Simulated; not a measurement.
A relaxation computed with an electronic-structure code, from input to last step.

```yaml
crystal:
  lattice:
    - [3.8328617581, 0.0, 0.0]
    - [-1.9164308791, 3.3193556518, 0.0]
    - [0.0, 0.0, 2.7486366817]
  atoms:
    - { symbol: Cd, position: [0.0, 0.0, 0.0] }
    - { symbol: H, position: [0.3333333333, 0.6666666667, 0.4783] }
    - { symbol: H, position: [0.6666666667, 0.3333333333, 0.5217] }
basis:
  ecutwfc: 420
kpoints:
  mp_grid: { grid: [6, 6, 6] }
hamiltonian:
  xc: pbe
scf:
  occupations: { method: gaussian, width: 0.1 }
  lower_state_search: "off"
output:
  forces: true
  stress: true
  eigenvalues: true
relax:
  adjacent_minimum: "off"
  f_tol: 0.04
  max_steps: 70
  cell: { stress_tol: 0.4 }
```

```bash
dft run input.yaml --threads 1 --pin off --max-ram 2560MiB --backend cpu --events-out ev --progress --plain --runs-dir out
```

All numbers below come from DFT PBE, scalar-relativistic, plane waves, PAW.

Of 23 frames 10 are shown, positions in Å and forces in eV/Å; the SCF threshold varies from step to step. Steps run on the plane waves of an earlier cell, with a Pulay correction in the pressure. The basis is chosen afresh for the last frame, the zero of the energies, and at times for earlier ones too; energy and pressure step there, also at an unchanged geometry. Here that happened at steps 11 (-18 meV/atom, 2.3 GPa), 17 (-7 meV/atom, 0.8 GPa), 23 (-3 meV/atom, 0.1 GPa); the frames before carry an error of that size. The end is built of layers, and without a dispersion correction their distances are poorly fixed.

```xyz
3
Lattice="3.8329 0.0000 0.0000 -1.9164 3.3194 0.0000 0.0000 0.0000 2.7486" Properties=species:S:1:pos:R:3:forces:R:3 pbc="T T T" step=1 free_energy_over_end_meV_per_atom=534.98 pressure_GPa=-5.02
Cd    0.0000    0.0000    0.0000    0.0000    0.0000    0.0000
H     0.0000    2.2129    1.3147    0.0000    0.0000   -0.2579
H     1.9164    1.1065    1.4340    0.0000    0.0000    0.2579
3
Lattice="3.5546 0.0000 0.0000 -1.7773 3.0784 0.0000 0.0000 0.0000 2.7959" Properties=species:S:1:pos:R:3:forces:R:3 pbc="T T T" step=3 free_energy_over_end_meV_per_atom=339.15 pressure_GPa=-0.23
Cd    0.0000    0.0000    0.0000    0.0000    0.0000    0.0000
H     0.0000    2.0523    1.0324    0.0000    0.0000   -0.8036
H     1.7773    1.0261    1.7635    0.0000    0.0000    0.8036
3
Lattice="3.3846 0.0000 0.0000 -1.6923 2.9312 0.0000 0.0000 0.0000 3.1631" Properties=species:S:1:pos:R:3:forces:R:3 pbc="T T T" step=6 free_energy_over_end_meV_per_atom=124.50 pressure_GPa=1.68
Cd    0.0000    0.0000    0.0000    0.0000    0.0000    0.0000
H     0.0000    1.9541    0.7777    0.0000    0.0000    0.0628
H     1.6923    0.9771    2.3854    0.0000    0.0000   -0.0628
3
Lattice="3.2936 0.0000 0.0000 -1.6468 2.8524 0.0000 0.0000 0.0000 3.4338" Properties=species:S:1:pos:R:3:forces:R:3 pbc="T T T" step=8 free_energy_over_end_meV_per_atom=89.15 pressure_GPa=0.18
Cd    0.0000    0.0000    0.0000    0.0000    0.0000    0.0000
H     0.0000    1.9016    0.8640    0.0000    0.0000    0.0384
H     1.6468    0.9508    2.5698    0.0000    0.0000   -0.0384
3
Lattice="3.2592 0.0000 0.0000 -1.6296 2.8226 0.0000 0.0000 0.0000 3.4821" Properties=species:S:1:pos:R:3:forces:R:3 pbc="T T T" step=11 free_energy_over_end_meV_per_atom=69.41 pressure_GPa=2.42
Cd    0.0000    0.0000    0.0000    0.0000    0.0000    0.0000
H     0.0000    1.8817    0.8974    0.0000    0.0000   -0.0039
H     1.6296    0.9409    2.5846    0.0000    0.0000    0.0039
3
Lattice="3.2217 0.0000 0.0000 -1.6108 2.7900 0.0000 0.0000 0.0000 3.7530" Properties=species:S:1:pos:R:3:forces:R:3 pbc="T T T" step=13 free_energy_over_end_meV_per_atom=41.08 pressure_GPa=1.35
Cd    0.0000    0.0000    0.0000    0.0000    0.0000    0.0000
H     0.0000    1.8600    0.9492    0.0000    0.0000   -0.0132
H     1.6108    0.9300    2.8038    0.0000    0.0000    0.0132
3
Lattice="3.1808 0.0000 0.0000 -1.5904 2.7547 0.0000 0.0000 0.0000 4.1612" Properties=species:S:1:pos:R:3:forces:R:3 pbc="T T T" step=16 free_energy_over_end_meV_per_atom=18.60 pressure_GPa=0.03
Cd    0.0000    0.0000    0.0000    0.0000    0.0000    0.0000
H     0.0000    1.8365    0.9931    0.0000    0.0000    0.0061
H     1.5904    0.9182    3.1681    0.0000    0.0000   -0.0061
3
Lattice="3.1753 0.0000 0.0000 -1.5877 2.7499 0.0000 0.0000 0.0000 4.2952" Properties=species:S:1:pos:R:3:forces:R:3 pbc="T T T" step=18 free_energy_over_end_meV_per_atom=7.27 pressure_GPa=0.60
Cd    0.0000    0.0000    0.0000    0.0000    0.0000    0.0000
H     0.0000    1.8333    1.0020    0.0000    0.0000    0.0034
H     1.5877    0.9166    3.2932    0.0000    0.0000   -0.0034
3
Lattice="3.1728 0.0000 0.0000 -1.5864 2.7477 0.0000 0.0000 0.0000 4.6800" Properties=species:S:1:pos:R:3:forces:R:3 pbc="T T T" step=21 free_energy_over_end_meV_per_atom=2.54 pressure_GPa=0.06
Cd    0.0000    0.0000    0.0000    0.0000    0.0000    0.0000
H     0.0000    1.8318    1.0119    0.0000    0.0000   -0.0009
H     1.5864    0.9159    3.6681    0.0000    0.0000    0.0009
3
Lattice="3.1726 0.0000 0.0000 -1.5863 2.7475 0.0000 0.0000 0.0000 4.7302" Properties=species:S:1:pos:R:3:forces:R:3 pbc="T T T" step=23 free_energy_over_end_meV_per_atom=0.00 pressure_GPa=0.11
Cd    0.0000    0.0000    0.0000    0.0000    0.0000    0.0000
H     0.0000    1.8317    1.0122    0.0000    0.0000   -0.0006
H     1.5863    0.9158    3.7180    0.0000    0.0000    0.0006
```

The start puts this composition into another compound's structure type, which needn't suit it. At the end the space group is P-3m1 (tolerance 0.05 Å).

Time: 28 s on 1 thread of Arm Neoverse V1, on a shared host, peak memory 0.3 GiB.

The k mesh is coarse.